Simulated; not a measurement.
## Structures of TiH$_{3}$: which is lowest?

Plane-wave DFT with scalar-relativistic PAW potentials, cutoff 420 eV, Γ-centred meshes chosen by cell and gap, Gaussian smearing with energies taken to zero width. Every cell was relaxed (cell and atoms) in a run of its own, within the symmetry of its start. Functional: PBE.

Relaxed structures (starts from databases or built by putting these elements on another compound's sites):
A. P6_3/mcm, 8 atoms in the computed cell, a = 3.713 Å, c = 5.414 Å; sites (symmetry × multiplicity) Ti -3.m × 2, H m2m × 6; start: built
B. R3m, 8 atoms in the computed cell, a = 3.104 Å, c = 19.425 Å; sites (symmetry × multiplicity) Ti 3m × 3 + 3m × 3, H 3m × 3 + 3m × 3 + 3m × 3 + 3m × 3 + 3m × 3 + 3m × 3; start: built
C. Pm-3m, 4 atoms in the computed cell, a = 2.883 Å; sites (symmetry × multiplicity) Ti m-3m × 1, H 4/mm.m × 3; start: built
D. P6/mmm, 4 atoms in the computed cell, a = 3.237 Å, c = 3.597 Å; sites (symmetry × multiplicity) Ti 6/mmm × 1, H -6m2 × 2 + 6/mmm × 1; start: built

Task: Rank them by energy. Could pressure change the order?

Result:
| structure | group | E − E(lowest) (meV/atom) | V (Å³/atom) | gap on mesh (eV) |
| --- | --- | --- | --- | --- |
| B | R3m | 0.0 | 6.76 | 0.00 |
| C | Pm-3m | 35 | 5.99 | 0.00 |
| D | P6/mmm | 107 | 8.16 | 0.00 |
| A | P6_3/mcm | 433 | 8.08 | 0.00 |

B is lowest, 35 meV/atom under C. C is denser by 0.77 Å³/atom, so pressure favours it: ΔE/ΔV, with ΔE in eV and 1 eV/Å³ = 160.2 GPa, gives about 7 GPa for equal enthalpy if both cells were rigid, a rough figure since the two compress differently. Other structures may lie lower than all of these, and vibrations aren't counted.

Timing: 4 timed runs behind this (PBE cell relaxation; inputs of 4 to 8 atoms) took 14 to 58 s of wall time each, on one thread of Arm Neoverse V2 or Intel Xeon Platinum 8488C (Sapphire Rapids). Launch command: `dft run input.yaml --threads 1 --pin off --max-ram 2560MiB --backend cpu --events-out ev --progress --plain --runs-dir out`. The hosts were shared with other jobs. The program was a development build.
